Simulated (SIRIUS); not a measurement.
Crystal: SiS2.

```
Si S
1.0
    -1.78765    1.78765    5.14623
     1.78765   -1.78765    5.14623
     1.78765    1.78765   -5.14623
Si S
1 2
Direct
  0.00000 0.00000 0.00000
  0.60217 0.60217 0.00000
  0.39783 0.39783 0.00000
```

The cell was built by a generator and needn't be a form met in nature.

* Program: SIRIUS 7.10.0
* Task: single point
* Functional: PBE
* Potentials or basis: PseudoDojo 0.4.1 PBE standard (scalar relativistic)
* Cutoff: 725 eV
* Density cutoff: 2900 eV
* k mesh: 10 × 10 × 10
* Occupations: fermi-dirac, width 0.05 eV
* Spin: no spin polarisation

On this cell: pressure 0.0 GPa; largest force 0.003 eV/Å; band gap on the k mesh 0.01 eV.

The same run follows on a disturbed copy (atoms moved at random, drawn with an rms of 0.05 Å):

```xyz
3
Lattice="-1.7876 1.7876 5.1462 1.7876 -1.7876 5.1462 1.7876 1.7876 -5.1462" Properties=species:S:1:pos:R:3 pbc="T T T"
Si   -0.0014    0.0208    0.0278
S     0.0110    0.0603    6.1962
S    -0.0419   -0.0263    4.0773
```

Problem. What changes?

Solution. The energy moves by -2.3 meV/atom; pressure -0.4 GPa; largest force 0.422 eV/Å; band gap on the k mesh none (metal or under the smearing width).

Forces on the atoms (eV/Å):
```
Si   0.065  0.020 -0.079
S    0.057  0.128 -0.297
S   -0.122 -0.148  0.376
```

Stress tensor (GPa, compression positive):
```
 0.23  0.25  0.47
 0.25  0.24  0.71
 0.47  0.71 -1.77
```

The energy falls, though the first cell shows no forces: that form is unstable against this distortion, unless noise or another electronic state is at work.

Time and hardware: of two timed runs behind this (PBE single point; inputs of 3 atoms), the shorter took 2.9 min of wall time and the longer 14 min, on one thread of Arm Neoverse V1. The hosts were shared with other jobs.
